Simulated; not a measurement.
Method: DFT PBE, scalar-relativistic, plane waves, PAW. All cells share a 420 eV cutoff and Γ-centred k meshes spaced at most about 0.3 Å⁻¹ (about 0.25 or finer for metals, 2π included). No spin polarisation.

All energies are static (0 K, no zero-point motion). Both are relaxed sheets, periodic along a and b.

Two relaxed structures of Cs:

A.

```cif
data_structure
_symmetry_space_group_name_H-M 'P 1'
_symmetry_Int_Tables_number 1
_cell_length_a 9.3367
_cell_length_b 9.3367
_cell_length_c 28.9658
_cell_angle_alpha 90.000
_cell_angle_beta 90.000
_cell_angle_gamma 120.000
_cell_volume 2186.75
loop_
_atom_site_label
_atom_site_type_symbol
_atom_site_fract_x
_atom_site_fract_y
_atom_site_fract_z
_atom_site_occupancy
Cs1 Cs 0.33333 0.66667 0.27827 1
Cs2 Cs 0.66667 0.33333 0.27411 1
Cs3 Cs 0.00000 0.00000 0.27619 1
```

B.

```cif
data_structure
_symmetry_space_group_name_H-M 'P 1'
_symmetry_Int_Tables_number 1
_cell_length_a 8.6295
_cell_length_b 8.6295
_cell_length_c 23.8000
_cell_angle_alpha 90.000
_cell_angle_beta 90.000
_cell_angle_gamma 120.000
_cell_volume 1534.90
loop_
_atom_site_label
_atom_site_type_symbol
_atom_site_fract_x
_atom_site_fract_y
_atom_site_fract_z
_atom_site_occupancy
Cs1 Cs 0.33333 0.66667 0.29412 1
Cs2 Cs 0.66667 0.33333 0.29412 1
```

Problem. Which form is favoured at zero pressure, and by what margin per atom?

Solution. A is lower, by 129 meV/atom. A has layer group p-3m1 (No. 72), 25.2 Å²/atom and no gap on its mesh; B has layer group p6/mmm (No. 80), 32.2 Å²/atom and no gap. Counting all near atoms (those within 1.25 times the shortest distance at each site), A has Cs 6 and B has Cs 3. Both come from invented guesses.

Cells relaxed within their symmetry can be saddle points.
